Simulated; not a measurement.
# Trial structures of TaGe3W4: starts and ends

The calculation used DFT PBE, scalar-relativistic, plane waves, PAW. All cells share a 420 eV cutoff and Γ-centred k meshes spaced about 0.3 Å⁻¹ or finer (0.25 for metals, 2π included). No spin polarisation in the final relaxations.

Each guess was relaxed in cell and atoms at zero pressure, within the symmetry of its start. Temperature and zero-point effects are left out. Coordination counts Ge atoms around Ta and W (those within 1.25 times the shortest such distance or 1.15 times the sum of covalent radii, 1.27 where that leaves under three; a plus sign parts nearer from farther groups; a slash parts the counts of unlike sites).

| guess | made from | start group | V start (Å³/atom) | end group | V end (Å³/atom) | coordination at the end | gap on mesh (eV) | E over the lowest end (meV/atom) |
| --- | --- | --- | --- | --- | --- | --- | --- | --- |
| 1 | a cell proposed by chemical analogy | I4/mcm | 17.1 | I4/mcm | 15.7 | Ta 4, W 6 | 0 | 0 |
| 2 | a cell proposed by chemical analogy | I4/mcm | 17.1 | ? | ? | ? | ? | ? |
| 3 | a cell proposed by chemical analogy | P4/mmm | 17.2 | P4/mmm | 16.0 | Ta 8, W 5 | 0 | 120 |
| 4 | a cell proposed by chemical analogy | P-6c2 | 17.1 | P-6c2 | 15.8 | Ta 6, W 2+3/6 | 0 | 101 |

Guess 2 as it starts:

```cif
data_structure
_symmetry_space_group_name_H-M 'I4/mcm'
_symmetry_Int_Tables_number 140
_cell_length_a 6.7000
_cell_length_b 6.7000
_cell_length_c 12.1900
_cell_angle_alpha 90.000
_cell_angle_beta 90.000
_cell_angle_gamma 90.000
_cell_volume 547.21
loop_
_atom_site_label
_atom_site_type_symbol
_atom_site_symmetry_multiplicity
_atom_site_Wyckoff_symbol
_atom_site_fract_x
_atom_site_fract_y
_atom_site_fract_z
_atom_site_occupancy
Ta1 Ta 4 c 0.00000 0.00000 0.00000 1
Ge1 Ge 8 h 0.12000 0.38000 0.00000 1
Ge2 Ge 4 a 0.50000 0.50000 0.25000 1
W1 W 16 l 0.83400 0.33400 0.15000 1
```

**Question.** Predict the end of this guess and its energy over the lowest end.

**Answer.** It ends in space group I4/mcm (No. 140), with a = 6.682 Å, c = 11.358 Å, 15.8 Å³/atom and no gap. It lies 134 meV/atom over the lowest end, above guess 3 and so the highest of the set. Counting Ge atoms around Ta and W, this end has Ta 4+2, W 5 and the lowest (guess 1) has Ta 4, W 6. The lowest (guess 1) holds Ge–Ge chains (shortest 2.58 Å); in this end the shortest Ge–Ge distance is 2.70 Å, near bonding range too.

```cif
data_structure
_symmetry_space_group_name_H-M 'I4/mcm'
_symmetry_Int_Tables_number 140
_cell_length_a 6.6817
_cell_length_b 6.6817
_cell_length_c 11.3584
_cell_angle_alpha 90.000
_cell_angle_beta 90.000
_cell_angle_gamma 90.000
_cell_volume 507.09
loop_
_atom_site_label
_atom_site_type_symbol
_atom_site_symmetry_multiplicity
_atom_site_Wyckoff_symbol
_atom_site_fract_x
_atom_site_fract_y
_atom_site_fract_z
_atom_site_occupancy
Ta1 Ta 4 c 0.00000 0.00000 0.00000 1
Ge1 Ge 8 h 0.14290 0.35710 0.00000 1
Ge2 Ge 4 a 0.50000 0.50000 0.25000 1
W1 W 16 l 0.85081 0.35081 0.15382 1
```

Formation energies are uncorrected and refer to the elements' standard structures at the same level.

**Question.** Is the lowest end bound against the elements?

**Answer.** No: its formation energy is +0.11 eV/atom. A positive value: parting into the elements would lower its energy.

The k mesh leaves some 4 meV/atom of noise in the energy of each metallic cell. These runs have no spin–orbit coupling, which can matter for Ta and W. Cells relaxed within their symmetry can be saddle points. A lower structure may well exist outside this small set. Some types were kept out of the candidates beforehand, so the set may lack a known form.

Timing: 8 of the runs behind this (PBE cell relaxation; inputs of 8 to 16 atoms) took 42 s to 15 min of wall time each (median 3.9 min), on one thread of Arm Neoverse V2. Launch command: `dft run input.yaml --threads 1 --pin off --max-ram 2560MiB --backend cpu --events-out ev --progress --plain --runs-dir out`. The hosts were shared with other jobs. The program was a development build.
